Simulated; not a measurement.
**TiNi, a known structure type with other elements, at an estimated volume**

```yaml
crystal:
  lattice:
    - [2.94496, 0.00000, 0.00000]
    - [0.00000, 2.94496, 0.00000]
    - [0.00000, 0.00000, 2.94496]
  atoms:
    - { symbol: Ni, position: [0.00000, 0.00000, 0.00000] }
    - { symbol: Ti, position: [0.50000, 0.50000, 0.50000] }
```

The numbers come from plane-wave PAW DFT: PBE, no spin polarisation, 420 eV, 11×11×11 Γ-centred k points, fermi-dirac occupations (width 0.1 eV). Nothing was relaxed.

Formation energy: -0.33 eV an atom against the elements' usual phases (free molecules for gases, crystals otherwise, with no correction for O₂ or N₂), so it is bound against them; other compounds may still compete. Relaxing would lower it.
Charges: Bader charges in e: Ti +1.19, Ni -1.19. In the mean Ti gives up most and Ni takes most.
Stress: The pressure is 12.5 GPa (compression positive), so with the atoms held at these fractions the cell would first expand.
At the Fermi level: It is a metal, with about 2.7 states/eV a cell as the mean within 0.25 eV of the Fermi level, mostly Ti d (60 %) and Ni d (29 %).
Forces: The forces vanish by the symmetry of the sites.

Origin: a known structure type with other elements, at an estimated volume, so it need not be a known compound. Caveats: no spin polarisation, so a magnetic state may lie lower.

Run time: the run behind this (2 atoms in its input) took 14 s of wall time on one thread (processor not recorded). The program was a development build.
